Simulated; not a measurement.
## Relaxing zirconium (dhcp)

Computed with DFT, PBE, plane waves (420 eV) with PAW, scalar-relativistic.

k-point mesh 11×11×3, Fermi-Dirac smearing 0.05 eV, starting moments 1.00 ×4 μB. Cell and atoms relax.

Starting structure:

```
Zr
1.0
     3.20506    0.00000    0.00000
    -1.60253    2.77567    0.00000
     0.00000    0.00000   10.46774
Zr
4
Direct
  0.00000 0.00000 0.00000
  0.00000 0.00000 0.50000
  0.33333 0.66667 0.25000
  0.66667 0.33333 0.75000
```

Question: What cell does the relaxation end in?

Answer: P6_3/mmc with a = 3.220 Å, c = 10.423 Å (c/a = 3.237); 23.40 Å³ per atom against 23.28 at the start (0.5 %).

Question: How much energy does the relaxation gain?

Answer: 0.4 meV per atom.

Path of the relaxation (the plane waves are chosen anew near the end, which can shift the energy a little):

| step | E − E(final) (meV/atom) | V (Å³/atom) | P (GPa) | max force (eV/Å) |
| --- | --- | --- | --- | --- |
| 0 | 0.41 | 23.281 | 0.40 | 0.000 |
| 1 | 0.20 | 23.510 | -0.43 | 0.000 |
| 2 | 0.02 | 23.412 | -0.05 | 0.000 |
| 3 | 0.01 | 23.399 | 0.00 | 0.000 |
| 4 | 0.00 | 23.399 | 0.00 | 0.000 |

Question: Which magnetic state does it end in?

Answer: non-magnetic.

Time and hardware: a run of the PBE relaxation behind this (4 atoms in its input) needed 39 s of wall time on 2 threads of Arm Neoverse V2, with a peak memory of 0.45 GiB. Command: `dft run input.yaml --threads 2 --pin off --max-ram 6144MiB --backend cpu --events-out ev --progress --plain --runs-dir out`. The host was shared with other jobs. The program was a development build.
